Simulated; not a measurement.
Method: DFT PBE, scalar-relativistic, plane waves, PAW. Settings: cutoff 420 eV, Γ-centred meshes spaced at most about 0.3 Å⁻¹, and about 0.25 Å⁻¹ or finer for metals (2π included), Gaussian smearing. No spin polarisation.

Temperature and zero-point effects are left out.

Question: Which of these relaxed structures of ScAg3B2 is the lowest in energy?
1.

```
CELL_PARAMETERS angstrom
-2.32317 2.32317 4.40060
2.32317 -2.32317 4.40060
2.32317 2.32317 -4.40060
ATOMIC_POSITIONS crystal
Sc 0.00000 0.00000 0.00000
Ag 0.75000 0.25000 0.50000
Ag 0.25000 0.75000 0.50000
Ag 0.50000 0.50000 0.00000
B 0.50000 0.00000 0.50000
B 0.00000 0.50000 0.50000
```

2.

```
CELL_PARAMETERS angstrom
4.02515 0.00000 0.00000
-2.01258 3.48588 0.00000
0.00000 0.00000 6.62090
ATOMIC_POSITIONS crystal
Sc 0.00000 0.00000 0.00000
Ag 0.66667 0.33333 0.26465
Ag 0.66667 0.33333 0.73535
Ag 0.00000 0.00000 0.50000
B 0.33333 0.66667 0.12551
B 0.33333 0.66667 0.87449
```

Answer: 2. The other, cell 1, lies 139 meV/atom higher. Forms: cell 2 P-6m2; cell 1 I4/mmm. Counting B atoms around Ag and Sc (those within 1.25 times the shortest such distance or 1.15 times the sum of covalent radii; the shortest distance is added where it is long for a bond; a slash parts the counts of unlike sites): cell 2 has Sc 6, Ag 3/6 from 3.4 Å; cell 1 has Sc 4, Ag 2/4. Cell 2 holds B–B pairs (shortest 1.66 Å); in cell 1 the shortest B–B distance is 3.29 Å. Both come from invented guesses. Even the lowest of the cells shown lies +0.23 eV/atom against the elements.

Cells relaxed within their symmetry can be saddle points. Some types were kept out of the candidates beforehand, so the set may lack a known form.
